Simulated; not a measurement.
# AlIn2As3: the band gap up the ladder of functionals

One table from this session's results is given with a row withheld; the runs are named, their logs left out.

The runs shown are made with an electronic-structure code. PAW datasets, plane waves. Simulation only: spin-unpolarised, and no claim that this is the phase found in nature.

### The system as given

The cell was relaxed beforehand with r2SCAN.

It is orthorhombic, Imm2 (No. 44); conventional cell a = 4.212 Å, b = 12.633 Å, c = 5.960 Å, 26.43 Å³ an atom. Around Al lie 4 As at 2.45–2.49 Å; around As lie 2 Al at 2.49 Å and 2 In at 2.65 Å; around In lie 4 As at 2.63–2.65 Å; around As lie 1 Al at 2.45 Å and 3 In at 2.63–2.64 Å.

Coordinates:

```
Al As In
1.0
    -2.10609    6.31664    2.98014
     2.10609   -6.31664    2.98014
     2.10609    6.31664   -2.98014
Al As In
1 3 2
Direct
  0.00030 0.00030 0.00000
  0.77610 0.27610 0.50000
  0.39554 0.23658 0.15896
  0.07762 0.23658 0.84104
  0.66435 0.00022 0.66413
  0.33609 0.00022 0.33587
```

The first run:

The input, input.yaml:

```yaml
crystal:
  lattice:
    - [-2.1060909184, 6.3166421845, 2.9801374839]
    - [2.1060909184, -6.3166421845, 2.9801374839]
    - [2.1060909184, 6.3166421845, -2.9801374839]
  atoms:
    - { symbol: Al, position: [0.0002979207, 0.0002979207, 0.0] }
    - { symbol: As, position: [0.776103011, 0.276103011, 0.5] }
    - { symbol: In, position: [0.664345929, 0.0002182943, 0.6641276347] }
    - { symbol: As, position: [0.3955432124, 0.2365812398, 0.1589619726] }
    - { symbol: In, position: [0.3360906596, 0.0002182943, 0.3358723653] }
    - { symbol: As, position: [0.0776192673, 0.2365812398, 0.8410380274] }
kpoints:
  mp_grid: { grid: [8, 8, 8] }
  band_path:
    path:
      - [[0.0, 0.0, 0.0], [0.5, -0.5, 0.5], [0.2777921206762, -0.2777921206762, 0.7222078793238]]
      - [[-0.2777921206762, 0.2777921206762, 0.2777921206762], [0.0, 0.0, 0.0], [0.3056467821895, 0.3056467821895, -0.3056467821895]]
      - [[0.6943532178105, -0.3056467821895, 0.3056467821895], [0.5, -0.5, 0.5]]
      - [[0.0, 0.0, 0.0], [3.776110829382e-17, 0.5, -3.776110829382e-17], [0.25, 0.25, 0.25], [0.5, 3.776110829382e-17, -7.310060475453e-17], [0.0, 0.0, 0.0], [7.406688149987e-18, -7.406688149987e-18, 0.5], [0.25, 0.25, 0.25]]
    npoints: 10
hamiltonian:
  xc: pbe
scf:
  occupations: { method: fermi_dirac, width: 0.02 }
  n_extra_bands: 5
output:
  forces: true
  stress: true
  eigenvalues: true
```

Command:

```
$ dft run input.yaml --threads 4 --pin off --max-ram 6451MiB --backend cpu --events-out ev --progress --plain --runs-dir out
```

Steps of the session up to this table: PBE band path; r2SCAN; HSE06; PBE+SOC at the same geometry; PBE0.

One of the session's tables, all rows but one given; the rest of the session is left out.

```
  level  gap (eV)
    PBE      0.33
 r2SCAN         ?
  HSE06      1.10
PBE+SOC      0.24
   PBE0      1.69
```

**Question.** Estimate the row for r2SCAN.

The run gave: gap (eV): 0.81. In the column «gap (eV)» it lies between PBE (0.33) and HSE06 (1.10).

Meshes: PBE 8×8×8, r2SCAN 8×8×8, HSE06 4×4×4, PBE+SOC 8×8×8, PBE0 4×4×4

In words: The gap runs from 0.24 eV (PBE+SOC) to 1.69 eV (PBE0). Against HSE06, PBE is short by 0.77 eV, at 30 % of it, and r2SCAN 74 %. PBE0 lies 0.59 eV above HSE06, which differs from it by screening the long-range exchange.

Caveats from the session: Warnings in the runs' records: stress scf threshold loose, stress exchange threshold loose.

Time and hardware: 5 timed runs behind this (inputs of 6 atoms) took 29 s to 3.7 min of wall time each (median 2.2 min), on 4 threads of Arm Neoverse V1. Among them: PBE band structure, 29 s; r2SCAN single point, 49 s; HSE06 single point, 3.6 min; PBE0 single point, 3.7 min. Each time covers all that its run computed. The hosts were shared, so the times are rough. The program was a development build.
